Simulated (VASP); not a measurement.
# BeS, equation of state: which settings are enough?

BeS, F-43m (no. 216), 2 atoms in the cell. LDA; PAW potentials S, Be (LDA set). VASP 6.6.1.

Wanted: equilibrium volume within 0.2 %; bulk modulus within 1 %.

What the run is for: equation of state.

The series start from Plane-wave cutoff (eV): 340; k-point mesh: 8 × 8 × 8; Volumes: 5 from 0.92 to 1.08; Precision mode (PREC): Accurate; Aspherical gradient terms in the spheres (LASPH): yes; Start of each volume: each volume from scratch. Each series keeps the choices made before it, and each single choice may use up half of a tolerance. Times cover all steps of a run.

## Plane-wave cutoff (eV)

| Plane-wave cutoff (eV) | Equilibrium volume (Å³/atom) | Bulk modulus (GPa) | Time (s) |
|---|---|---|---|
| 210 | 13.84 | 92.28 | 4.9 |
| 260 | 13.81 | 102.3 | 6.7 |
| 300 | 13.8 | 101.3 | 7.6 |
| 340 | 13.81 | 101.7 | 8.3 |
| 390 | 13.81 | 101.8 | 8.9 |
| 460 | 13.8 | 101.8 | 10 |
| 550 | 13.8 | 102 | 17 |
| 650 (reference) | 13.8 | 102 | 22 |

Chosen: 340, the loosest value from which every tighter one stays within half of the tolerance.

## k-point mesh

| k-point mesh | Equilibrium volume (Å³/atom) | Bulk modulus (GPa) | Time (s) |
|---|---|---|---|
| 3 × 3 × 3 | 14.13 | 99.22 | 4.0 |
| 4 × 4 × 4 | 13.89 | 101.3 | 4.8 |
| 5 × 5 × 5 | 13.83 | 101.6 | 5.2 |
| 6 × 6 × 6 | 13.81 | 101.8 | 6.2 |
| 8 × 8 × 8 | 13.81 | 101.7 | 8.3 |
| 10 × 10 × 10 | 13.81 | 101.7 | 12 |
| 12 × 12 × 12 (reference) | 13.8 | 101.7 | 16 |

Chosen: 6 × 6 × 6.

## Volumes

| Volumes | Equilibrium volume (Å³/atom) | Bulk modulus (GPa) | Time (s) |
|---|---|---|---|
| 5 from 0.88 to 1.12 | 13.81 | 101.7 | 6.3 |
| 5 from 0.92 to 1.08 | 13.81 | 101.8 | 6.2 |
| 7 from 0.91 to 1.09 (reference) | 13.81 | 101.7 | 8.5 |

Chosen: 5 from 0.88 to 1.12.

## Precision mode (PREC)

| Precision mode (PREC) | Equilibrium volume (Å³/atom) | Bulk modulus (GPa) | Time (s) |
|---|---|---|---|
| SingleN | 13.81 | 101.9 | 4.0 |
| Normal | 13.81 | 101.6 | 4.0 |
| Accurate (reference) | 13.81 | 101.7 | 6.3 |

Chosen: SingleN.

## Aspherical gradient terms in the spheres (LASPH)

| Aspherical gradient terms in the spheres (LASPH) | Equilibrium volume (Å³/atom) | Bulk modulus (GPa) | Time (s) |
|---|---|---|---|
| yes | 13.81 | 101.9 | 4.0 |
| no | 13.81 | 101.9 | 3.5 |

Chosen: yes; no other choice that stays within half of the tolerance saves 30 % of the time.

## Start of each volume

| Start of each volume | Equilibrium volume (Å³/atom) | Bulk modulus (GPa) | Time (s) |
|---|---|---|---|
| each volume from scratch | 13.81 | 101.9 | 4.0 |
| orbitals of the volume before (WAVECAR) | 13.81 | 101.9 | 3.6 |

Chosen: each volume from scratch.

## All choices together

| Input | Equilibrium volume (Å³/atom) | Bulk modulus (GPa) | Time (s) |
|---|---|---|---|
| the program's defaults (naive) | 13.84 | 103.5 | 2.9 |
| chosen settings | 13.81 | 101.9 | 4.0 |
| reference settings throughout | 13.8 | 101.9 | 61 |

The tolerance is met.

## The input

INCAR:
```
SYSTEM = BeS
  GGA = CA
  ISMEAR = 0
  SIGMA = 0.03
  LWAVE = .False.
  LCHARG = .False.
  ISIF = 2
  NSW = 0
  PREC = SingleN
  LASPH = .True.
  LREAL = .False.
  ALGO = Normal
  EDIFF = 1E-7
  NELM = 120
  GGA_COMPAT = .False.
  ENCUT = 340
  EFERMI = MIDGAP
```

KPOINTS:
```
Automatic mesh
0
Gamma
  6 6 6
  0 0 0
```

POSCAR.step1:
```
BeS
1.0
    0.0000000000      2.3238386307      2.3238386307
    2.3238386307      0.0000000000      2.3238386307
    2.3238386307      2.3238386307      0.0000000000
S Be
1 1
Direct
    0.7500000000      0.7500000000      0.7500000000
    0.0000000000      0.0000000000      0.0000000000
```

POSCAR.step2:
```
BeS
1.0
    0.0000000000      2.3754963136      2.3754963136
    2.3754963136      0.0000000000      2.3754963136
    2.3754963136      2.3754963136      0.0000000000
S Be
1 1
Direct
    0.7500000000      0.7500000000      0.7500000000
    0.0000000000      0.0000000000      0.0000000000
```

POSCAR.step3:
```
BeS
1.0
    0.0000000000      2.4250000000      2.4250000000
    2.4250000000      0.0000000000      2.4250000000
    2.4250000000      2.4250000000      0.0000000000
S Be
1 1
Direct
    0.7500000000      0.7500000000      0.7500000000
    0.0000000000      0.0000000000      0.0000000000
```

POSCAR.step4:
```
BeS
1.0
    0.0000000000      2.4725610944      2.4725610944
    2.4725610944      0.0000000000      2.4725610944
    2.4725610944      2.4725610944      0.0000000000
S Be
1 1
Direct
    0.7500000000      0.7500000000      0.7500000000
    0.0000000000      0.0000000000      0.0000000000
```

POSCAR.step5:
```
BeS
1.0
    0.0000000000      2.5183596394      2.5183596394
    2.5183596394      0.0000000000      2.5183596394
    2.5183596394      2.5183596394      0.0000000000
S Be
1 1
Direct
    0.7500000000      0.7500000000      0.7500000000
    0.0000000000      0.0000000000      0.0000000000
```

Commands (each step's output is kept before the next begins):
```
cat potpaw_LDA.64/S/POTCAR potpaw_LDA.64/Be/POTCAR > POTCAR
cp POSCAR.step1 POSCAR
mpirun -np 1 vasp_std > vasp.out
cp POSCAR.step2 POSCAR
mpirun -np 1 vasp_std > vasp.out
cp POSCAR.step3 POSCAR
mpirun -np 1 vasp_std > vasp.out
cp POSCAR.step4 POSCAR
mpirun -np 1 vasp_std > vasp.out
cp POSCAR.step5 POSCAR
mpirun -np 1 vasp_std > vasp.out
```

The chosen input took VASP 6.6.1 4.0 s on 1 core (Intel Xeon 6975P-C (Granite Rapids)), a shared host.

## An input that fails: cutoff far too low, on coarse grids (PREC = Low)

It runs to its end, but against the unchanged starting input it is off by 3 % in the equilibrium volume, 16 % in the bulk modulus.

Changes against the starting input:
```
(all steps)
- PREC = Accurate
- NELM = 120
- ENCUT = 340
+ PREC = Low
+ NELM = 89
+ ENCUT = 160
```
